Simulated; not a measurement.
All numbers below come from DFT PBE, scalar-relativistic, plane waves, PAW. All cells share a 420 eV cutoff and Γ-centred k meshes spaced at most about 0.3 Å⁻¹ (about 0.25 or finer for metals, 2π included). No spin polarisation.

Temperature and zero-point effects are left out.

Two relaxed structures of ZnCd₂Se₂S:

A.

```
CELL_PARAMETERS angstrom
4.00997 0.00000 0.00000
-2.00499 3.47274 0.00000
0.00000 0.00000 10.93940
ATOMIC_POSITIONS crystal
Zn 0.00000 0.00000 0.50000
Cd 0.00000 0.00000 0.21506
Cd 0.00000 0.00000 0.78494
Se 0.33333 0.66667 0.36168
Se 0.66667 0.33333 0.63831
S 0.00000 0.00000 0.00000
```

B.

```
CELL_PARAMETERS angstrom
5.22254 0.00000 0.00000
0.00000 5.22254 0.00000
0.00000 0.00000 5.53266
ATOMIC_POSITIONS crystal
Zn 0.00000 0.00000 0.50000
Cd 0.00000 0.50000 0.00000
Cd 0.50000 0.00000 0.00000
Se 0.50000 0.50000 0.26383
Se 0.50000 0.50000 0.73617
S 0.00000 0.00000 0.00000
```

**Question.** Which is lower in energy, and by how much?

**Answer.** A is lower, by 98 meV/atom. A has space group P-3m1 (No. 164), 25.4 Å³/atom and no gap on its mesh; B has space group P4/mmm (No. 123), 25.2 Å³/atom and no gap. Counting S or Se atoms around Cd and Zn (for each partner element, those within 1.25 times its shortest distance or 1.15 times the sum of covalent radii, where it is the nearest in units of that sum or under 1.3; the shortest distance is added where it is long for a bond), A has Zn 6, Cd 4 and B has Zn 2 from 2.8 Å, Cd 6. B holds Se–Se pairs (shortest 2.61 Å); in A the shortest Se–Se distance is 3.81 Å. In A, Zn is surrounded by 6 Se at 2.77 Å and 2 Cd at 3.12 Å; Cd is surrounded by 1 S at 2.35 Å, 3 Se at 2.82 Å and 1 Zn at 3.12 Å; around Se lie 3 Zn at 2.77 Å and 3 Cd at 2.82 Å; around S lie 2 Cd at 2.35 Å. In B, Zn is surrounded by 2 S at 2.77 Å; Cd has 2 S at 2.61 Å and 4 Se at 2.99 Å; Se is surrounded by 1 Se at 2.61 Å, 1 Se at 2.92 Å and 4 Cd at 2.99 Å; S is surrounded by 4 Cd at 2.61 Å and 2 Zn at 2.77 Å. Both come from invented guesses. Shaken at random and relaxed again, A falls into a cell with space group R3m (No. 160), 0.48 eV/atom lower and the lowest form computed, so it is a saddle point or a shallow minimum.

The zero gap of P-3m1 may come from the functional, which often closes small gaps. Cells without such a test can be saddle points. Some structure types and database cells were kept out of the candidates from the start, so a known form may be missing.
